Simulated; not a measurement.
# SrAs2Pd2: the cost of one run

All numbers are computed with an electronic-structure code, driven from Python. Level of theory: DFT LDA, plane waves, PAW.

### 1 Starting point

The structure is tetragonal, space group I4/mmm (No. 139). Conventional cell: a = 4.398 Å, b = 4.398 Å, c = 10.309 Å, α = 90.00°, β = 90.00°, γ = 90.00°. Around Sr (site symmetry 4/mmm) lie 8 As at 3.36 Å and 8 Pd at 3.39 Å. As (site symmetry 4mm) has 1 As at 2.55 Å and 4 Pd at 2.56 Å and 4 Sr at 3.36 Å as nearest neighbours. Pd (site symmetry -4m2) has 4 As at 2.56 Å as nearest neighbours.

No structure file is read: the coordinates are typed or built in the script.

### 2 The script

The input, eos_sras2pd2.py:

```python
"""Equation of state of SrAs2Pd2."""

import dft as az
from ase.eos import EquationOfState
from ase.units import GPa
import numpy as np

VECTORS = np.array([
    [-2.19903, 2.19903, 5.15455],
    [2.19903, -2.19903, 5.15455],
    [2.19903, 2.19903, -5.15455],
])
SITES = [
    ("Sr", (0.0, 0.0, 0.0)),
    ("As", (0.62379, 0.62379, 0.0)),
    ("As", (0.37621, 0.37621, 0.0)),
    ("Pd", (0.75, 0.25, 0.5)),
    ("Pd", (0.25, 0.75, 0.5)),
]


def build(cell):
    crystal = az.Crystal(lattice=az.Lattice.of(cell))
    for symbol, position in SITES:
        crystal = crystal.atom(symbol, position)
    return crystal

# uniform scaling of the cell
volumes, energies = [], []
for scale in np.linspace(0.88, 1.12, 7):
    cell = VECTORS * scale ** (1 / 3)
    calculation = (
        build(cell).calculation()
        .functional(az.Functional.LDA)
        .occupations("fermi_dirac", width=0.15)
        .basis(500)
        .kpoints(9, 9, 9)
    )
    data = calculation.run().report
    volumes.append(abs(np.linalg.det(cell)) / len(SITES))
    energies.append(data["free_energy_ev"] / len(SITES))
    print(f"V = {volumes[-1]:8.4f} A^3/atom  F = {energies[-1]:.5f} eV/atom")

eos = EquationOfState(volumes, energies, eos="birchmurnaghan")
v0, e0, bulk = eos.fit()
print(f"V0 = {v0:.4f} A^3/atom, E0 = {e0:.5f} eV/atom, B = {bulk / GPa:.1f} GPa")
```

### 3 What the engine is handed

The engine receives this input (first run):

```yaml
crystal:
  lattice:
    - [-2.1072952016553548, 2.1072952016553548, 4.939522644844595]
    - [2.1072952016553548, -2.1072952016553548, 4.939522644844595]
    - [2.1072952016553548, 2.1072952016553548, -4.939522644844595]
  atoms:
    - { symbol: Sr, position: [0.0, 0.0, 0.0] }
    - { symbol: As, position: [0.62379, 0.62379, 0.0] }
    - { symbol: As, position: [0.37621, 0.37621, 0.0] }
    - { symbol: Pd, position: [0.75, 0.25, 0.5] }
    - { symbol: Pd, position: [0.25, 0.75, 0.5] }
basis:
  ecutwfc: 500.0
kpoints:
  mp_grid:
    grid: [9, 9, 9]
hamiltonian:
  xc: lda
scf:
  occupations:
    method: fermi_dirac
    width: 0.15
```

### 4 The run

The run is started by

```console
python eos_sras2pd2.py
```

Q: Estimate wall time and peak memory on 1 thread of Arm Neoverse V1, shared host.

About 2.3 min, with a peak of 0.68 GiB.
